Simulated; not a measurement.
Theory: DFT PBE, scalar-relativistic, plane waves, PAW. Settings: cutoff 420 eV, Γ-centred meshes spaced at most about 0.3 Å⁻¹, and about 0.25 Å⁻¹ or finer for metals (2π included), Gaussian smearing. No spin polarisation.

All energies are static (0 K, no zero-point motion).

Task: Which of these relaxed structures of CaTl₄O₃ is the lowest in energy?
A.

```
CELL_PARAMETERS angstrom
8.11050 0.00000 0.00000
-4.05525 7.02390 0.00000
0.00000 0.00000 3.72673
ATOMIC_POSITIONS crystal
Ca 0.66667 0.33333 0.00000
Tl 0.20515 0.26089 0.50000
Tl 0.73911 0.94426 0.50000
Tl 0.05574 0.79485 0.50000
Tl 0.33333 0.66667 0.00000
O 0.63903 0.05152 0.00000
O 0.94848 0.58751 0.00000
O 0.41249 0.36097 0.00000
```

B.

```
CELL_PARAMETERS angstrom
1.77265 1.02344 16.29071
-1.77265 1.02344 16.29071
0.00000 -2.04688 16.29071
ATOMIC_POSITIONS crystal
Ca 0.50000 0.50000 0.50000
Tl 0.10762 0.10762 0.10762
Tl 0.89238 0.89238 0.89238
Tl 0.30183 0.30183 0.30183
Tl 0.69817 0.69817 0.69817
O 0.19305 0.19305 0.19305
O 0.80695 0.80695 0.80695
O 0.00000 0.00000 0.00000
```

C.

```
CELL_PARAMETERS angstrom
5.60107 0.00000 0.00000
0.00000 5.60107 0.00000
0.00000 0.00000 5.60107
ATOMIC_POSITIONS crystal
Ca 0.00000 0.00000 0.00000
Tl 0.30037 0.30037 0.30037
Tl 0.69963 0.69963 0.30037
Tl 0.30037 0.69963 0.69963
Tl 0.69963 0.30037 0.69963
O 0.00000 0.50000 0.00000
O 0.00000 0.00000 0.50000
O 0.50000 0.00000 0.00000
```

Result: B. The next of these, A, lies 295 meV/atom higher. Forms: B R-3m; A P-6; C P-43m. Counting O atoms around Ca and Tl (those within 1.25 times the shortest such distance or 1.15 times the sum of covalent radii; the shortest distance is added where it is long for a bond; a slash parts the counts of unlike sites): B has Ca 6, Tl 3 from 2.6 Å; A has Ca 3, Tl 2/3 from 2.9 Å; C has Ca 6, Tl 3 from 2.6 Å. All come from invented guesses.

Weakly bound directions are ill-defined at this level, which has no dispersion term (R-3m), and this can change margins and order among such cells. These runs have no spin–orbit coupling, which can matter for Tl. Cells relaxed within their symmetry can be saddle points. Some structure types and database cells were kept out of the candidates from the start, so a known form may be missing.
